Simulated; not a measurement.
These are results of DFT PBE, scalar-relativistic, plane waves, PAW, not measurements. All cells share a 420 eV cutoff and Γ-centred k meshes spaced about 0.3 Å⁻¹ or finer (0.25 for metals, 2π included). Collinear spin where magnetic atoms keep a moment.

All energies are static (0 K, no zero-point motion).

Two relaxed structures of Fe₂S₃:

A. (ferromagnetic moments up to 0.9 μB)

```yaml
crystal:
  lattice:
    - [3.11322, 0.00000, 0.00000]
    - [-1.55661, 2.69613, 0.00000]
    - [0.00000, 0.00000, 20.38523]
  atoms:
    - { symbol: Fe, position: [0.66667, 0.33333, 0.91754] }
    - { symbol: Fe, position: [0.33333, 0.66667, 0.41754] }
    - { symbol: Fe, position: [0.66667, 0.33333, 0.58246] }
    - { symbol: Fe, position: [0.33333, 0.66667, 0.08246] }
    - { symbol: S, position: [0.33333, 0.66667, 0.85650] }
    - { symbol: S, position: [0.66667, 0.33333, 0.35650] }
    - { symbol: S, position: [0.66667, 0.33333, 0.14350] }
    - { symbol: S, position: [0.33333, 0.66667, 0.64350] }
    - { symbol: S, position: [0.00000, 0.00000, 0.00000] }
    - { symbol: S, position: [0.00000, 0.00000, 0.50000] }
```

B. (ferromagnetic moments up to 1.0 μB)

```yaml
crystal:
  lattice:
    - [3.28914, 0.00000, 0.00000]
    - [-1.64457, 2.84848, 0.00000]
    - [0.00000, 0.00000, 17.78152]
  atoms:
    - { symbol: Fe, position: [0.33333, 0.66667, 0.32800] }
    - { symbol: Fe, position: [0.66667, 0.33333, 0.82800] }
    - { symbol: Fe, position: [0.66667, 0.33333, 0.67200] }
    - { symbol: Fe, position: [0.33333, 0.66667, 0.17200] }
    - { symbol: S, position: [0.33333, 0.66667, 0.60546] }
    - { symbol: S, position: [0.66667, 0.33333, 0.10546] }
    - { symbol: S, position: [0.66667, 0.33333, 0.39454] }
    - { symbol: S, position: [0.33333, 0.66667, 0.89454] }
    - { symbol: S, position: [0.00000, 0.00000, 0.25000] }
    - { symbol: S, position: [0.00000, 0.00000, 0.75000] }
```

Task: Which would you expect to be lower, and how large is the difference?

Result: B is lower, by 73 meV/atom. A has space group P6_3/mmc (No. 194), 17.1 Å³/atom and no gap on its mesh; B has space group P6_3/mmc (No. 194), 16.7 Å³/atom and no gap. Counting S atoms around Fe (those within 1.25 times the shortest such distance or 1.15 times the sum of covalent radii; a plus sign parts nearer from farther groups), A has Fe 3+3 and B has Fe 6. In A, Fe is surrounded by 3 S at 2.19 Å and 3 S at 2.46 Å; S on a site of symmetry 3m has 3 Fe at 2.19 Å; S on a site of symmetry -3m is surrounded by 6 Fe at 2.46 Å. In B, Fe is surrounded by 6 S at 2.24–2.35 Å and 1 Fe at 2.77 Å; around S on a site of symmetry 3m lie 3 Fe at 2.24 Å; S on a site of symmetry -6m2 has 6 Fe at 2.35 Å. Both come from trial cells of a structure search.

Weakly bound directions are ill-defined at this level, which has no dispersion term (P6_3/mmc at 17.1 Å³/atom, P6_3/mmc at 16.7 Å³/atom), and this can change margins and order among such cells. No Hubbard U is applied to the 3d shell of Fe. The magnetic state reached may not be the lowest. Cells relaxed within their symmetry can be saddle points. Some candidate types were left out of the draw beforehand, so a known form may be missing.

Run times: of two of the runs behind this (PBE cell relaxation; inputs of 10 atoms), the shorter took 8.1 min of wall time and the longer 8.5 min, on one thread of Arm Neoverse V1. Launch command: `dft run input.yaml --threads 1 --pin off --max-ram 2560MiB --backend cpu --events-out ev --progress --plain --runs-dir out`. The hosts were shared, so the times are rough. The program was a development build.
